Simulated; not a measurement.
# What a trial cell of Ba₂ZrS₄ relaxes into

The calculation used an electronic-structure code, DFT PBE, scalar-relativistic, plane waves, PAW. Cutoff 420 eV, Γ-centred k mesh, Gaussian smearing, no spin polarisation in the final step.

The start puts Ba₂ZrS₄ on the sites of a reported K2PdBr4 cell (P4/mmm, No. 123), with Zr in place of Pd, Ba in place of K, S in place of Br, at a guessed volume.

```
Ba Zr S
1.0
     7.14269    0.00000    0.00000
     0.00000    7.14269    0.00000
     0.00000    0.00000    4.15412
Ba Zr S
2 1 4
Direct
  0.50000 0.00000 0.50000
  0.00000 0.50000 0.50000
  0.00000 0.00000 0.00000
  0.23323 0.23323 0.00000
  0.76677 0.23323 0.00000
  0.76677 0.76677 0.00000
  0.23323 0.76677 0.00000
```

Cell and atoms relax at zero pressure; the relaxation can't lower the symmetry of the start. After a coarse first stage the cell is made exact in the group found at 0.06 Å.

Formation energies are uncorrected and refer to the elements' standard structures at the same level.

Question: Describe the relaxed structure.

Answer: It keeps P4/mmm (No. 123). Conventional cell: a = 7.335 Å, c = 4.057 Å. Around Ba lie 8 S at 3.29 Å, 2 Ba at 4.06 Å and 4 Zr at 4.19 Å; Zr is coordinated by 4 S at 2.48 Å; S is coordinated by 1 Zr at 2.48 Å.

Space group P4/mmm (No. 123). a = 7.335 Å, b = 7.335 Å, c = 4.057 Å, α = 90.00°, β = 90.00°, γ = 90.00°
```json
{"atom": "Ba", "site": "2e", "symmetry": "mmm.", "x": "0.5000", "y": "0.0000", "z": "0.5000"}
{"atom": "Zr", "site": "1a", "symmetry": "4/mmm", "x": "0.0000", "y": "0.0000", "z": "0.0000"}
{"atom": "S", "site": "4j", "symmetry": "m.2m", "x": "0.2386", "y": "0.2386", "z": "0.0000"}
```

Question: What are its volume, energy, density and gap?

Answer: The volume per atom is 31.19 Å³ and the density is 3.76 g/cm³. The energy over the elements is -1.58 eV/atom. The gap on the 6×6×10 mesh is 0 eV (a metal).

The final run used a 6×6×10 mesh on its 7-atom cell and 0.10 eV smearing. The k mesh leaves about 4 meV/atom of noise in metals. A structure relaxed within its symmetry needn't be a true minimum. The steps took roughly 4 core-minutes in all.

Hardware used for the timed run behind this: 10 threads of Intel Xeon Platinum 8259CL (Skylake/Cascade Lake). The host was shared, and the program was a development build.
